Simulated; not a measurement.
BaZnCO₃F₂ — quadrupolar parameters

The cell is a computed structure from the Materials Project (it need not be an observed phase), its atoms then relaxed with PBE in this cell.

Space group P6_3/m (No. 176); a = 4.9202, c = 10.1336 Å, γ = 120.00°.

```csv
site,Wyckoff,site symmetry,x,y,z
Ba,2b,-3..,0.0000,0.0000,0.0000
Zn,2c,-6..,0.3333,0.6667,0.2500
C,2d,-6..,0.6667,0.3333,0.2500
O,6h,m..,0.6198,0.7231,0.7500
F,4f,3..,0.6667,0.3333,0.9517
```

One atom of each set is listed.

All values are calculated (DFT, r2SCAN, plane waves and PAW, scalar-relativistic, 500 eV cutoff, Γ-centred 5×5×3 k-points, Fermi–Dirac smearing 0.02 eV), not measured.

Conventions: |V_zz| ≥ |V_yy| ≥ |V_xx|, η = (V_xx − V_yy)/V_zz, C_Q = eQV_zz/h.

135Ba: I = 3/2, Q = 153.0 mb; Zn-67: I = 5/2, Q = 122.0 mb; 17O: I = 5/2, Q = -25.58 mb. Quadrupole moments are those of Pyykkö's year-2017 table.

```json
{"site": "Ba", "atoms": "2", "first shell": "6 F at 2.88 Å, 6 O at 3.04 Å", "V_zz (10²¹ V/m²)": "4.70", "η": "0.00", "C_Q (MHz)": "17.4"}
{"site": "Zn", "atoms": "2", "first shell": "3 O at 2.04 Å, 2 F at 2.04 Å", "V_zz (10²¹ V/m²)": "-1.87", "η": "0.00", "C_Q (MHz)": "-5.51"}
{"site": "C", "atoms": "2", "first shell": "3 O at 1.29 Å", "V_zz (10²¹ V/m²)": "3.01", "η": "0.00", "C_Q (MHz)": "–"}
{"site": "O", "atoms": "6", "first shell": "1 C at 1.29 Å, 1 Zn at 2.04 Å, angle 115°; also 1 Zn at 2.89 Å, 2 Ba at 3.04 Å", "V_zz (10²¹ V/m²)": "11.94", "η": "0.56", "C_Q (MHz)": "-7.39"}
{"site": "F", "atoms": "4", "first shell": "1 Zn at 2.04 Å; also 3 Ba at 2.88 Å, 1 C at 3.02 Å", "V_zz (10²¹ V/m²)": "4.70", "η": "0.00", "C_Q (MHz)": "–"}
```

An axis of threefold or higher order runs through Ba, Zn, C and F, so V_zz lies along it and η is zero. At O V_zz points along the shorter of its two bonds, to C (within 6°).

C, F have no stable isotope with a ground-state quadrupole moment in the table, so no C_Q is given.

At this cell the principal stresses reach 5 GPa in size with r2SCAN, which can matter for small gradients. The largest force is 0.4 eV/Å, so the atoms aren't at the calculated equilibrium and relaxing them would move these values. Without spin–orbit coupling (the program notes it for Ba) the gradients can shift by some per cent, and by up to a factor of two, as the program warns. With these PAW files V_zz is typically within 2 to 3 % of all-electron values, but misses above 10 % occur on Zn.

Timing: the run behind this (16 atoms in its input) took 38 s of wall time on one thread of Arm Neoverse V2. Command: `dft run input.yaml --threads 1 --pin off --max-ram 2560MiB --backend cpu --events-out ev --progress --plain --runs-dir out`. The host was shared, and the program was a development build.
